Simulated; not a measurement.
**Equation of state of scandium, bcc**

Level of theory: DFT, r2SCAN, plane waves (500 eV) with PAW, scalar-relativistic. The PAW files were generated under PBE, with cores re-solved for the functional.

The cell is scaled uniformly from the relaxed one, with fractional coordinates and shape fixed. Energies are extrapolated to zero smearing, pressures are those at the given smearing. Magnetic state: spin not included.

```json
{"V (Å³/atom)": "22.133", "E − E₀ (meV/atom)": "70.4", "P (GPa)": "8.47"}
{"V (Å³/atom)": "23.139", "E − E₀ (meV/atom)": "29.0", "P (GPa)": "5.17"}
{"V (Å³/atom)": "24.146", "E − E₀ (meV/atom)": "6.5", "P (GPa)": "2.38"}
{"V (Å³/atom)": "25.152", "E − E₀ (meV/atom)": "0.0", "P (GPa)": "0.00"}
{"V (Å³/atom)": "26.158", "E − E₀ (meV/atom)": "7.2", "P (GPa)": "-2.01"}
{"V (Å³/atom)": "27.164", "E − E₀ (meV/atom)": "26.0", "P (GPa)": "-3.72"}
{"V (Å³/atom)": "28.170", "E − E₀ (meV/atom)": "54.6", "P (GPa)": "-5.17"}
```

Question: Fit a third-order Birch-Murnaghan equation.

Answer: V₀ = 25.10 Å³/atom, B₀ = 55 GPa, B₀′ = 3.1.

Run times: 7 timed runs behind this (r2SCAN equation of state) took 3.4 to 7.7 s of wall time each (median 5.8 s), on one thread of Intel Xeon Platinum 8259CL (Skylake/Cascade Lake). The hosts were shared, and the program was a development build.
